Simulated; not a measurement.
**Structure search for Pr₂B**

Method: DFT PBE, scalar-relativistic, plane waves, PAW, and for the lanthanide a 4f-in-core norm-conserving potential. Settings: cutoff 660 eV, Γ-centred meshes spaced at most about 0.3 Å⁻¹, and about 0.25 Å⁻¹ or finer for metals (2π included), Gaussian smearing. No spin polarisation.

The zero of energy is the elements' standard structures at the same level; no fitted shifts are applied.

Temperature and zero-point effects are left out. Larger cells and other orderings weren't all tried, so the list isn't exhaustive. The k mesh leaves some 4 meV/atom of noise in the energy of each metallic cell.

Invented guesses were relaxed alike, and ends that match in structure were merged. ΔE counts from the first row. Coordination counts B atoms around Pr (those within 1.25 times the shortest such distance or 1.15 times the sum of covalent radii; the shortest distance is added where it is long for a bond; a slash parts the counts of unlike sites). The ends were matched against large subsets of the Crystallography Open Database and the Materials Project, so a missing match doesn't prove that a structure is unreported.

```
#                             reached from                  type and space group  atoms  Å³/atom       coordination  ΔE (meV/atom)  gap on mesh (eV)  in databases
1                       CaSi2 type (P-3m1)  anti-cadmium iodide, P-3m1 (No. 164)      3     28.9               Pr 3              0              0.00      no match
2                        Cs2Se type (Cmcm)                         Cmcm (No. 63)      6     25.6             Pr 2/4             19              0.00      no match
3                        NiSb2 type (Pnnm)             anti-CaCl2, Pnnm (No. 58)      6     27.8               Pr 3             38              0.00      no match
4                              random cell                      P4/mmm (No. 123)      3     27.6             Pr 2/4             47              0.00      no match
5                        Ta2H type (P-4m2)                       P-4m2 (No. 115)      3     26.4               Pr 2             61              0.00      no match
6  Ca2Mg type (P-62m), changed on relaxing                      P6/mmm (No. 191)      6     26.8  Pr 4/6 from 4.1 Å             62              0.00      no match
```

The lowest: Space group P-3m1 (No. 164), trigonal, a = 3.861 Å, c = 6.723 Å. Around Pr lie 3 B at 2.68 Å, 9 Pr at 3.73–3.86 Å and 3 Pr at 4.35 Å; around B lie 6 Pr at 2.68 Å. Its energy over the elements is +0.17 eV/atom. A positive value: parting into the elements would lower its energy. An observed structure of this formula, if there is one, may be missing.

```cif
data_structure
_symmetry_space_group_name_H-M 'P-3m1'
_symmetry_Int_Tables_number 164
_cell_length_a 3.8607
_cell_length_b 3.8607
_cell_length_c 6.7234
_cell_angle_alpha 90.000
_cell_angle_beta 90.000
_cell_angle_gamma 120.000
_cell_volume 86.79
loop_
_atom_site_label
_atom_site_type_symbol
_atom_site_symmetry_multiplicity
_atom_site_Wyckoff_symbol
_atom_site_fract_x
_atom_site_fract_y
_atom_site_fract_z
_atom_site_occupancy
Pr1 Pr 2 d 0.33333 0.66667 0.22253 1
B1 B 1 a 0.00000 0.00000 0.00000 1
```

The second: Space group Cmcm (No. 63), orthorhombic, a = 3.817 Å, b = 12.000 Å, c = 6.715 Å. Pr on a site of symmetry 2/m has 4 B at 2.84 Å, 2 Pr at 3.36 Å and 8 Pr at 3.65–3.82 Å; Pr on a site of symmetry m2m is surrounded by 2 B at 2.74 Å, 12 Pr at 3.65–3.89 Å and 2 B at 3.67 Å; B is surrounded by 6 Pr at 2.74–2.84 Å. Counting B atoms around Pr, the first has Pr 3 and the second has Pr 2/4. Cells relaxed within their symmetry can be saddle points. Some types were kept out of the candidates beforehand, so the set may lack a known form.

The lanthanide is trivalent by construction, without f bands, f moments or other valences. The reference runs of the other elements, and any phases without the lanthanide, used 420 eV, which shifts energies against them by under 10 meV/atom. The lanthanide's reference is the lowest of its hcp, dhcp and fcc cells.
